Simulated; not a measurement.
Computed with an electronic-structure code, DFT PBE, scalar-relativistic, plane waves, PAW. All cells share a 420 eV cutoff and Γ-centred k meshes spaced about 0.3 Å⁻¹ or finer (0.25 for metals, 2π included). Collinear spin in cells that started with moments and kept them past the coarse steps, no spin elsewhere.

These are static total energies at zero pressure. All come from trial cells, and lower structures may exist.

Task: These unrelaxed guesses for Zr2NbTe4 are each relaxed within their symmetry. Order them by the energy at which they end, lowest first.
A.

Space group P2_1/m (No. 11). a = 10.500 Å, b = 3.750 Å, c = 10.500 Å, α = 90.00°, β = 120.00°, γ = 90.00°
```csv
atom,site,symmetry,x,y,z
Zr,2e,m,0.4890,0.7500,0.3840
Zr,2e,m,0.3840,0.2500,0.8950
Nb,2e,m,0.1050,0.2500,0.4890
Te,2e,m,0.7250,0.7500,0.6640
Te,2e,m,0.0610,0.2500,0.7250
Te,2e,m,0.6640,0.2500,0.9390
Te,2e,m,0.6670,0.2500,0.3330
```

B.

Space group P-3m1 (No. 164). a = 3.900 Å, b = 3.900 Å, c = 13.600 Å, α = 90.00°, β = 90.00°, γ = 120.00°
| atom | site | symmetry | x | y | z |
| --- | --- | --- | --- | --- | --- |
| Zr | 2c | 3m. | 0.0000 | 0.0000 | 0.7550 |
| Nb | 1a | -3m. | 0.0000 | 0.0000 | 0.0000 |
| Te | 2d | 3m. | 0.3333 | 0.6667 | 0.6350 |
| Te | 2d | 3m. | 0.6667 | 0.3333 | 0.8780 |

C.

Space group C2/m (No. 12). a = 14.980 Å, b = 3.900 Å, c = 6.900 Å, α = 90.00°, β = 117.40°, γ = 90.00°
| atom | site | symmetry | x | y | z |
| --- | --- | --- | --- | --- | --- |
| Zr | 4i | m | 0.2400 | 0.5000 | 0.7200 |
| Nb | 2a | 2/m | 0.0000 | 0.0000 | 0.0000 |
| Te | 4i | m | 0.1130 | 0.0000 | 0.4500 |
| Te | 4i | m | 0.3630 | 0.0000 | 0.0230 |

Result: A (ends in P2_1/m, 0 meV/atom), C (ends in C2/m, 79 meV/atom), B (ends in P-3m1, 132 meV/atom).

No dispersion correction is applied, so the spacing and binding between layers, chains or molecules are poorly described (P-3m1), and this can change margins and order among such cells. These runs have no spin–orbit coupling, which can matter for Te. The magnetic state reached may not be the lowest. Cells relaxed within their symmetry can be saddle points. Some types were kept out of the candidates beforehand, so the set may lack a known form.

Time and hardware: 6 of the runs behind this (PBE cell relaxation; inputs of 7 to 14 atoms) took 48 s to 17 min of wall time each (median 3 min), on one thread of AMD EPYC 7R43 (Zen 3). Launch command: `dft run input.yaml --threads 1 --pin off --max-ram 2560MiB --backend cpu --events-out ev --progress --plain --runs-dir out`. The hosts were shared, and the program was a development build.
